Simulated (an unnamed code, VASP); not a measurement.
One calculation of ZrS2, two programs

```
CELL_PARAMETERS angstrom
3.64924 0.00000 0.00000
-1.82462 3.16034 0.00000
0.00000 0.00000 23.33462
ATOMIC_POSITIONS crystal
Zr 0.00000 0.00000 0.25536
Zr 0.83333 0.66667 0.53637
S 0.33333 0.66667 0.31787
S 0.66667 0.33333 0.19285
S 0.16667 0.33333 0.59888
S 0.50000 0.00000 0.47386
```

Alike in both runs: task single point; functional PBE; dispersion D3(BJ); k mesh 9 × 9 × 1; occupations gaussian, width 0.05 eV; no spin polarisation.

|  | VASP | unnamed code |
| --- | --- | --- |
| version | VASP 6.6.1 | unnamed code |
| potentials or method | VASP PAW PBE potentials, release 64 (Zr_sv, S) | scalar-relativistic, plane waves, PAW |
| plane-wave cutoff (eV) | 520 | 420 |
| valence electrons in the cell | 48 | 48 |

|  | VASP | unnamed code | unnamed code less VASP |
| --- | --- | --- | --- |
| gap on the k mesh at the Fermi level (eV) | 1.07 | 1.07 | +0.002 |
| least direct gap on the mesh (eV) | 1.68 | 1.67 | -0.005 |
| rms of the force components (eV/Å) | 0.023 | 0.022 | -0.0010 |

Time and hardware:

|  | VASP | unnamed code |
| --- | --- | --- |
| wall time | not given | 25 s |
| run on | 1 core | 1 thread |
| processor | Intel Xeon Platinum 8488C (Sapphire Rapids) | Arm Neoverse V1 |
| launch command | `mpirun -np 1 vasp_std > vasp.out` | `dft run input.yaml --threads 1 --pin off --max-ram 3072MiB --backend cpu --events-out ev --progress --plain --runs-dir out` |

Each time is that of a single run on a shared host, so it is rough. A time includes anything else that the run computed. The unnamed code was a development build.
